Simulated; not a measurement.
Computed with DFT PBE, scalar-relativistic, plane waves, PAW. Settings: cutoff 420 eV, Γ-centred meshes spaced at most about 0.3 Å⁻¹ (2π included), Gaussian smearing. No spin polarisation.

Temperature and zero-point effects are left out.

Two relaxed structures of MgCdF₄:

1.

```cif
data_structure
_symmetry_space_group_name_H-M 'P-43m'
_symmetry_Int_Tables_number 215
_cell_length_a 4.6526
_cell_length_b 4.6526
_cell_length_c 4.6526
_cell_angle_alpha 90.000
_cell_angle_beta 90.000
_cell_angle_gamma 90.000
_cell_volume 100.72
loop_
_atom_site_label
_atom_site_type_symbol
_atom_site_symmetry_multiplicity
_atom_site_Wyckoff_symbol
_atom_site_fract_x
_atom_site_fract_y
_atom_site_fract_z
_atom_site_occupancy
Mg1 Mg 1 b 0.50000 0.50000 0.50000 1
Cd1 Cd 1 a 0.00000 0.00000 0.00000 1
F1 F 4 e 0.26594 0.26594 0.73406 1
```

2.

```cif
data_structure
_symmetry_space_group_name_H-M 'P4/mmm'
_symmetry_Int_Tables_number 123
_cell_length_a 5.1223
_cell_length_b 5.1223
_cell_length_c 2.8165
_cell_angle_alpha 90.000
_cell_angle_beta 90.000
_cell_angle_gamma 90.000
_cell_volume 73.90
loop_
_atom_site_label
_atom_site_type_symbol
_atom_site_symmetry_multiplicity
_atom_site_Wyckoff_symbol
_atom_site_fract_x
_atom_site_fract_y
_atom_site_fract_z
_atom_site_occupancy
Mg1 Mg 1 d 0.50000 0.50000 0.50000 1
Cd1 Cd 1 b 0.00000 0.00000 0.50000 1
F1 F 4 j 0.73657 0.73657 0.00000 1
```

**Question.** Which would you expect to be lower, and how large is the difference?

**Answer.** Cell 1 is lower, by 145 meV/atom. Cell 1 has space group P-43m (No. 215), 16.8 Å³/atom and a gap of 4.14 eV on its mesh; cell 2 has space group P4/mmm (No. 123), 12.3 Å³/atom and a gap of 2.64 eV. Counting F atoms around Cd and Mg (those within 1.25 times the shortest such distance or 1.15 times the sum of covalent radii), cell 1 has Mg 4, Cd 4 and cell 2 has Mg 8, Cd 8. The lower one is the more open, so pressure narrows the difference. In cell 1, Mg has 4 F at 1.89 Å; around Cd lie 4 F at 2.14 Å; around F lie 1 Mg at 1.89 Å and 1 Cd at 2.14 Å. In cell 2, Mg has 8 F at 2.22 Å and 2 Mg at 2.82 Å; Cd is surrounded by 8 F at 2.37 Å and 2 Cd at 2.82 Å; around F lie 2 Mg at 2.22 Å, 2 Cd at 2.37 Å, 2 F at 2.42 Å and 4 F at 2.70–2.82 Å. Both come from invented guesses.

Kohn–Sham gaps at this level usually fall short of measured ones. Cells relaxed within their symmetry can be saddle points.
